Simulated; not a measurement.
# ZnF2: the band gap up the ladder of functionals

One table from this session's results is given with a row withheld; the runs are named, their logs left out.

The runs shown are made with an electronic-structure code. PAW datasets, plane waves. Values at 0 K without nuclear motion; spin polarisation is off, and the phase may be a hypothetical one.

### The structure to begin with

The cell was relaxed beforehand with r2SCAN.

In-plane lattice: a = 3.117 Å, b = 3.117 Å, γ = 120.0°; thickness between the outer nuclei 1.93 Å. Near Zn stand 6 F at 2.04 Å; near F stand 3 Zn at 2.04 Å.

As a file:

```cif
data_structure
_symmetry_space_group_name_H-M 'P 1'
_symmetry_Int_Tables_number 1
_cell_length_a 3.1170
_cell_length_b 3.1170
_cell_length_c 27.7026
_cell_angle_alpha 90.000
_cell_angle_beta 90.000
_cell_angle_gamma 120.000
_cell_volume 233.10
loop_
_atom_site_label
_atom_site_type_symbol
_atom_site_fract_x
_atom_site_fract_y
_atom_site_fract_z
_atom_site_occupancy
Zn1 Zn 0.00000 0.00000 0.32488 1
F1 F 0.33333 0.66667 0.35980 1
F2 F 0.66667 0.33333 0.28996 1
```
Periodic in the plane only; c spans the vacuum.

The first run:

input.yaml

```yaml
crystal:
  lattice:
    - [3.117029947, 0.0, 0.0]
    - [-1.5585149735, 2.6994271184, 0.0]
    - [0.0, 0.0, 27.7026456712]
  atoms:
    - { symbol: Zn, position: [0.0, 0.0, 0.3248787176] }
    - { symbol: F, position: [0.3333333333, 0.6666666667, 0.3597997621] }
    - { symbol: F, position: [0.6666666667, 0.3333333333, 0.2899576731] }
  periodic: [true, true, false]
kpoints:
  mp_grid: { grid: [12, 12, 1] }
  band_path:
    path:
      - [0, 0, 0]
      - [0.5, 0, 0]
      - [0.3333333333333, 0.3333333333333, 0]
      - [0, 0, 0]
    npoints: 10
hamiltonian:
  xc: pbe
scf:
  occupations: { method: fermi_dirac, width: 0.02 }
  n_extra_bands: 4
output:
  forces: true
  stress: true
  eigenvalues: true
```

Command:

```console
$ dft run input.yaml --threads 2 --pin off --max-ram 18432MiB --backend cpu --events-out ev --progress --plain --runs-dir out
```

Among the steps run: Band structure with PBE; r2SCAN at the same geometry; HSE06 at the same geometry; Single point with PBE0; LDA; Single point with Hartree-Fock; LC-ωPBE at the same geometry.

One table of the session follows, with a row left open; its other results are not shown here.

| level | gap (eV) |
| --- | --- |
| PBE | 4.66 |
| r2SCAN | 5.41 |
| HSE06 | 7.17 |
| PBE0 | 7.93 |
| LDA | 4.53 |
| Hartree-Fock | ? |
| LC-ωPBE | 12.72 |

Estimate the missing values for Hartree-Fock.

**Answer.** gap (eV): 16.91. In the column «gap (eV)» it is the highest.

Meshes: PBE 12×12×1, r2SCAN 12×12×1, HSE06 6×6×1, PBE0 6×6×1, LDA 12×12×1, Hartree-Fock 6×6×1, LC-ωPBE 6×6×1.

What this shows: The gap runs from 4.53 eV (LDA) to 16.91 eV (Hartree-Fock). PBE reaches 65 % of the HSE06 value, and r2SCAN 75 %. PBE0 lies 0.76 eV above HSE06, which differs from it by screening the long-range exchange. The levels disagree on whether the gap is direct.

To keep in mind: Warnings in the runs' records: stress exchange threshold loose, stress scf threshold loose, xc potential rough in thin density.

Cost: 7 timed runs behind this (inputs of 3 atoms) took 2.7 to 21 s of wall time each (median 13 s), on 2 threads of AMD EPYC 7R13 (Zen 3), plus one NVIDIA H100 GPU for 4 of the runs. Of these: LDA single point, 2.7 s on 2 threads; PBE band structure, 3.4 s on 2 threads; r2SCAN single point, 7.5 s on 2 threads; LC-wPBE single point, 13 s on one NVIDIA H100 GPU, with 2 threads; PBE0 single point, 19 s on one NVIDIA H100 GPU, with 2 threads; HSE06 single point, 21 s on one NVIDIA H100 GPU, with 2 threads. Each time covers all that its run computed. The hosts were shared, so the times are rough. The program was a development build.
